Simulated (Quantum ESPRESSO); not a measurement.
**Al2P under changes of volume**

One of the cells (14.304 Å³/atom); the others are scaled copies at fixed shape and fractional positions:

```
CELL_PARAMETERS angstrom
2.52104 -1.69577 0.00000
2.52104 1.69577 0.00000
-0.48326 0.00000 5.01887
ATOMIC_POSITIONS crystal
Al 0.75000 0.75000 0.75000
Al 0.25000 0.25000 0.25000
P 0.50000 0.50000 0.00000
```

The cell was built by a generator and needn't be a form met in nature.

| Property | Result |
| --- | --- |
| Program | Quantum ESPRESSO 7.5 |
| Functional | revPBE |
| Potentials or basis | SSSP 1.3 efficiency PBE |
| Cutoff | 748 eV |
| Density cutoff | 5987 eV |
| k mesh | 9 × 9 × 6 |
| Occupations | fermi-dirac, width 0.1 eV |
| Spin | no spin polarisation |

```csv
volume (Å³/atom),energy over the lowest point (meV/atom),pressure (GPa),largest force (eV/Å)
13.446,704.20,83.4,13.251
13.732,?,?,?
14.018,429.65,70.7,12.009
14.304,308.46,65.1,11.434
14.590,196.92,59.9,10.888
14.876,94.32,55.1,10.369
15.162,0.00,50.7,9.875
```

**Question.** What does the run at 13.732 Å³/atom give?

**Answer.** Energy over the lowest point 561.27 meV/atom; pressure 76.8 GPa; largest force 12.614 eV/Å.

Worked out: A Birch-Murnaghan fit of order 3 (a polynomial in V^(-2/3)) to the other rows has no minimum within the range. It gives 561.28 meV/atom at 13.732 Å³/atom, against the run's 561.27, and -dE/dV = 76.8 GPa, against 76.8.

Energies are extrapolated to zero smearing.

Caveats: the potentials were made for another functional, which shifts forces and pressure; the cell as given lies far from equilibrium (some runs).

Time and hardware: 7 timed runs behind this (revPBE single point; inputs of 3 atoms) needed 48 to 54 s of wall time each (median 51 s), on one thread of Intel Xeon Platinum 8488C (Sapphire Rapids). Launch command: `OMP_NUM_THREADS=1 pw.x -in pw.in > pw.out`. The hosts were shared with other jobs, which can slow a run.
